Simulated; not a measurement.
Input

```yaml
crystal:
  lattice:
    - [-2.601037212, 2.601037212, 1.4201663178]
    - [2.601037212, -2.601037212, 1.4201663178]
    - [2.601037212, 2.601037212, -1.4201663178]
  atoms:
    - { symbol: As, position: [0.0, 0.0, 0.0] }
    - { symbol: As, position: [0.75, 0.25, 0.5] }
hamiltonian:
  xc: pbe
  pseudopotentials:
    kind: paw
    paw:
      As: "pseudopotentials/As.paw"
basis:
  ecutwfc: 420
  fft_grid_basis: typed
kpoints:
  mp_grid: { grid: [13, 13, 9], shift: [0, 0, 0] }
magnetization:
  spin_polarized: false
scf:
  occupations: { method: fermi_dirac, width: 0.1 }
relax:
  max_steps: 60
  f_tol: 0.01
  cell: {}
```

Terminal output

```
Warning: crystal.symmetry: narrowed to the stabiliser of the k-point mesh — unitary ops 16 → 4; excluded 12 operations that carry a point of the 13×13×9 mesh (shift [0, 0, 0]) off the mesh (the run samples exactly the mesh kpoints.mp_grid names, as under crystal.symmetry.detect: false, and its converged state has the mesh's symmetry, not the crystal's; ε∞, the Born charges and the force constants of a linear response (`dielectric:` by the response, `phonons.method: dfpt`) are averaged over those of the crystal's operations that the state keeps within a tolerance, where `mesh_tensors`, `unaveraged_element` or `gamma_mean_max_change_ev_ang2` stands beside them; a row that `dielectric.field_direction` solves alone is averaged likewise, with nothing beside; a Γ-centred mesh of equal divisions is mapped onto itself by every operation and keeps the whole group, as does a half-shifted one under kpoints.further_shifts: images)
Engine: dft, x86_64-unknown-linux-gnu
Pseudopotentials: kind: paw
Pseudopotential: As, paw, valence charge 15, recommended cutoff 420 eV (normal) 
Functional definition: PBE
  parameter kappa = 0.804
  parameter beta = 0.06672455060314922
  exchange = pbe_x(kappa = kappa, mu = beta*pi^2/3)
  correlation = pbe_c(beta = beta)
Crystal: 2 atoms, lattice volume = 38.432 Å³
Basis set: ecut = 420 eV, 765 PW (Γ), exchange–correlation on 54×54×54 points (8 copies of the dense FFT grid, shifted against one another)
Bands: 19, of which v1, the nominal top of the filled ones, is band 15 counted from 1 (14 counted from 0)
Symmetry: 4 space group operations
k-points: 413 of 1521
Non-local potential: As, projectors of the file, l = 0: 2, l = 1: 2, l = 2: 3, l = 3: 1
PAW form: soft (Blöchl's): semilocal exchange-correlation on the pseudo side does not see the compensation charge
PAW one-centre angular grid: As, 590 points (default); XC on 64 Gauss nodes
Initial density: superposition of atomic densities (neutral atoms: chi_scale 0, normalization atom), corrected by the library's trained network
Initial wavefunctions: pseudopotential atomic-orbital guess
Functional: x = pbe(κ = 0.804, μ = 0.2195149727645171), c = pbe(β = 0.06672455060314922)
SCF iter   1: F=—  HF=-9711.776178 eV  |F-HF|=—  |Δ(HF+E_count)|=         —  Δρ=1.77e-3  dr2=6.76e-4  ethr=1.77e-3  ⟨swp⟩=5.2  Hψ=34345  notcnv=0
SCF iter   2: F=—  HF=-9711.776104 eV  |F-HF|=—  |Δ(HF+E_count)|=   7.34e-5  Δρ=1.07e-3  dr2=2.66e-4  ethr=2.25e-6  ⟨swp⟩=1.6  Hψ=12173  notcnv=0
SCF iter   3: F=—  HF=-9711.776210 eV  |F-HF|=—  |Δ(HF+E_count)|=   1.06e-4  Δρ=2.32e-4  dr2=2.35e-5  ethr=8.85e-7  ⟨swp⟩=3.0  Hψ=14270  notcnv=0
SCF iter   4: F=—  HF=-9711.776193 eV  |F-HF|=—  |Δ(HF+E_count)|=   1.74e-5  Δρ=9.72e-5  dr2=2.36e-6  ethr=7.82e-8  ⟨swp⟩=2.0  Hψ=14056  notcnv=0
SCF iter   5: F=—  HF=-9711.776193 eV  |F-HF|=—  |Δ(HF+E_count)|=   2.43e-7  Δρ=1.63e-5  dr2=6.54e-8  ethr=7.85e-9  ⟨swp⟩=2.0  Hψ=14029  notcnv=0
SCF iter   6: F=-9711.776193 eV  HF=-9711.776193 eV  |F-HF|=3.86e-9  |Δ(HF+E_count)|=   2.79e-8  Δρ=5.00e-6  dr2=6.97e-9  ethr=2.18e-10  ⟨swp⟩=4.0  Hψ=27015  notcnv=0
SCF 1 converged in 6 iterations: F = -9711.776193 eV  dr2 = 6.97e-9
relax step   1: F+E_penalty+E_count = -9711.77619290 eV  Δ(F+E_penalty+E_count) = +0.000e0 eV  max|allowed force component| = 1.963e-3 eV/Å  Δτ_max = 0.0000 Å  P = +4.968 GPa  Ω = 38.432 Å³  (6 SCF iters, dr2 threshold 1.00e-7 eV, accepted)
Crystal: 2 atoms, lattice volume = 42.061 Å³
...
Basis set: ecut = 420 eV, 883 PW (Γ), exchange–correlation on 64×64×64 points (8 copies of the dense FFT grid, shifted against one another)
iter 1 solved again at ethr=4.47e-8 eV; its pass at ethr=3.10e-3 eV (dr2=1.34e-5 eV) is discarded
SCF iter   1: F=—  HF=-9712.063604 eV  |F-HF|=—  |Δ(HF+E_count)|=         —  Δρ=5.17e-5  dr2=1.15e-7  ethr=4.47e-8  ⟨swp⟩=2.5  Hψ=53992  notcnv=0
SCF iter   2: F=—  HF=-9712.063611 eV  |F-HF|=—  |Δ(HF+E_count)|=   6.95e-6  Δρ=2.90e-5  dr2=6.02e-8  ethr=3.85e-10  ⟨swp⟩=2.0  Hψ=14059  notcnv=0
SCF iter   3: F=—  HF=-9712.063613 eV  |F-HF|=—  |Δ(HF+E_count)|=   1.95e-6  Δρ=1.06e-5  dr2=1.13e-8  ethr=2.01e-10  ⟨swp⟩=2.0  Hψ=9915  notcnv=0
SCF iter   4: F=—  HF=-9712.063613 eV  |F-HF|=—  |Δ(HF+E_count)|=   2.20e-7  Δρ=1.24e-6  dr2=5.13e-10  ethr=3.77e-11  ⟨swp⟩=2.8  Hψ=13878  notcnv=0
SCF iter   5: F=—  HF=-9712.063613 eV  |F-HF|=—  |Δ(HF+E_count)|=   2.21e-9  Δρ=1.98e-7  dr2=3.79e-11  ethr=1.71e-12  ⟨swp⟩=2.0  Hψ=13989  notcnv=0
SCF iter   6: F=-9712.063613 eV  HF=-9712.063613 eV  |F-HF|=3.64e-12  |Δ(HF+E_count)|=  1.27e-11  Δρ=6.93e-8  dr2=4.29e-12  ethr=1.00e-12  ⟨swp⟩=5.0  Hψ=29929  notcnv=0
SCF 23 converged in 6 iterations: F = -9712.063613 eV  dr2 = 4.29e-12
relax step  23: F+E_penalty+E_count = -9712.06361300 eV  Δ(F+E_penalty+E_count) = -2.850e-4 eV  max|allowed force component| = 1.098e-3 eV/Å  Δτ_max = 0.0000 Å  P = -0.013 GPa  Ω = 45.519 Å³  stress off target by 2.80e-2 GPa  SCF on the basis re-selected at this cell (its energy is not comparable with the rows above)  (6 SCF iters)
basis re-selected at this cell: Δ(F+E_penalty+E_count) = -2.850e-4 eV, ΔP = -0.003 GPa vs the last step (what re-selecting the basis moved, of the pressure what is left beyond the Pulay correction that the steps carried, after the strain that the cell walked since its last selection, with what the two solves' SCF thresholds leave and, on support functions, any second-order correction that the steps lacked; it is no measure of the basis error at this ecutwfc). The dense FFT grid was sized anew with the basis: this SCF ran on 32×32×32 points, the steps before it on 30×30×32, so part of this shift can come from that change (see relax.cell in the input reference). This SCF's stress stands 2.80e-2 GPa from its target on what of the cell is left free (relax.cell.stress_tol is 5.00e-2 GPa) and its largest allowed force component is 1.10e-3 eV/Å (relax.f_tol is 1.00e-2 eV/Å): within both
SCF converged after 6 iterations
Free energy (F): -9712.063613 eV
Harris-Foulkes:  -9712.063613 eV  (|F-HF|=3.64e-12)
Internal energy: -9712.042631 eV  (E = F + TS)
E sigma→0 (E₀):  -9712.053122 eV
Entropy (-TS):   -0.020982 eV (-10.491 meV/atom)
Fermi energy:    9.586984 eV
--- Per-component energies (eV) ---
  E_band       = -489.884710
  E_kinetic    = 203.901170
  E_local      = -3468.075028  (includes V_loc(G=0)·N_el)
  E_nonlocal   = -1341.578775
  E_hartree    = 1903.646128
  E_xc         = -157.916018
  E_vxc        = -157.673068  (∫ρ·V_xc dr)
  E_paw        = -3668.986709  (= ΣΔE_a)
  E_vpaw       = 466.248674  (= ΣTr[D̂ρ^β])
  E_aug_tail   = 0.000016  (compensation charges beyond the density's cutoff)
  E_ewald      = -3183.033414
  E_smearing   = -0.020982  (= −TS)
  E_closure    = 0.000000  (closes the sum)
  Σ components = -9712.063613   (vs F -9712.063613, Δ=0.00e0)
--- Forces (eV/Å), atoms counted from 1 ---
  atom   1  As    -0.00109799     0.00109799     0.00000000
  atom   2  As     0.00109799    -0.00109799     0.00000000
  max |Σ_I F_I| component: 0.00e0 eV/Å
--- Stress (GPa, compression-positive) ---
       -0.006381      -0.005105       0.002164
       -0.005105      -0.006381       0.002164
        0.002164       0.002164      -0.027387
  P = ⅓ Tr σ = -0.0134 GPa (-0.134 kbar)
--- Relaxed structure (21 steps of the walk, 21 accepted, 2 SCFs on fresh bases) ---
  F+E_penalty+E_count = -9712.06361300 eV   max|allowed force component| = 1.098e-3 eV/Å   (the final SCF, on the basis selected at the relaxed cell)
  cell:  # Å, volume = 45.5193 Å³
    - [-3.247481779415221, 2.8692303039593083, 1.395731175017827]
    - [2.8692303039593083, -3.247481779415221, 1.395731175017827]
    - [2.9489099055366372, 2.9489099055366372, -2.0884994450601853]
  atoms:
    - { symbol: As, position: [0.028129655480781952, -0.028129655480781952, 0.0] }
    - { symbol: As, position: [0.7218703445192184, 0.2781296554807819, 0.5000000000000003] }
```

Launched by

```sh
dft run input.yaml --threads 1 --pin off --max-ram 3584MiB --backend cpu --events-out ev --progress --plain --runs-dir out
```

On 1 thread of Intel(R) Xeon(R) Platinum 8259CL CPU @ 2.50GHz (Skylake/Cascade Lake) (shared host) this took about 420 s of wall time and 420 s of CPU time.
